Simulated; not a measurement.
The calculation used an electronic-structure code, DFT PBE, scalar-relativistic, plane waves, PAW. Cutoff 420 eV, Γ-centred meshes of about 0.25 Å⁻¹ or finer for metals and 0.3 Å⁻¹ for insulators (2π included), Gaussian smearing. No spin polarisation.

These are static total energies at zero pressure.

Compare these two cells of LaAg4O2, each relaxed at this level.

A.

```cif
data_structure
_symmetry_space_group_name_H-M 'R-3m:H'
_symmetry_Int_Tables_number 166
_cell_length_a 3.6506
_cell_length_b 3.6506
_cell_length_c 33.4186
_cell_angle_alpha 90.000
_cell_angle_beta 90.000
_cell_angle_gamma 120.000
_cell_volume 385.69
loop_
_atom_site_label
_atom_site_type_symbol
_atom_site_symmetry_multiplicity
_atom_site_Wyckoff_symbol
_atom_site_fract_x
_atom_site_fract_y
_atom_site_fract_z
_atom_site_occupancy
La1 La 3 a 0.00000 0.00000 0.00000 1
Ag1 Ag 6 c 0.33333 0.66667 0.80638 1
Ag2 Ag 6 c 0.66667 0.33333 0.75152 1
O1 O 6 c 0.33333 0.66667 0.96444 1
```

B.

```cif
data_structure
_symmetry_space_group_name_H-M 'C2/m'
_symmetry_Int_Tables_number 12
_cell_length_a 5.6990
_cell_length_b 7.7292
_cell_length_c 6.3108
_cell_angle_alpha 90.000
_cell_angle_beta 102.291
_cell_angle_gamma 90.000
_cell_volume 271.61
loop_
_atom_site_label
_atom_site_type_symbol
_atom_site_symmetry_multiplicity
_atom_site_Wyckoff_symbol
_atom_site_fract_x
_atom_site_fract_y
_atom_site_fract_z
_atom_site_occupancy
La1 La 2 c 0.00000 0.00000 0.50000 1
Ag1 Ag 8 j 0.40491 0.81989 0.17905 1
O1 O 4 f 0.25000 0.25000 0.50000 1
```

**Question.** Which would you expect to be lower, and how large is the difference?

**Answer.** A is lower, by 232 meV/atom. A has space group R-3m (No. 166), 18.4 Å³/atom and no gap on its mesh; B has space group C2/m (No. 12), 19.4 Å³/atom and no gap. Counting Ag or La atoms around O (for each partner element, those within 1.25 times its shortest distance or 1.15 times the sum of covalent radii, where it is the nearest in units of that sum or under 1.3; a plus sign parts groups by distance over the sum of covalent radii), A has O 3+3 and B has O 2+4. The denser one is the lower, and pressure would at first widen the difference. Both come from trial cells of a structure search.

In R-3m, C2/m an odd number of electrons in the primitive cell allows no gap without spin; a larger cell or a magnetic state could open one. Trial moments fell under 0.15 μB along the way in R-3m and C2/m; another start might hold them. Cells relaxed within their symmetry can be saddle points.

Wall times with 7 atoms in the input, where recorded: PBE single point (4 runs), 39 to 52 s each; PBE cell relaxation (2 runs), 4.9 to 8.5 min each. They ran on one thread of AMD EPYC 7R43 (Zen 3). Launch command: `dft run input.yaml --threads 1 --pin off --max-ram 2560MiB --backend cpu --events-out ev --progress --plain --runs-dir out`. This isn't a like-for-like benchmark. The hosts were shared with other jobs. The program was a development build.
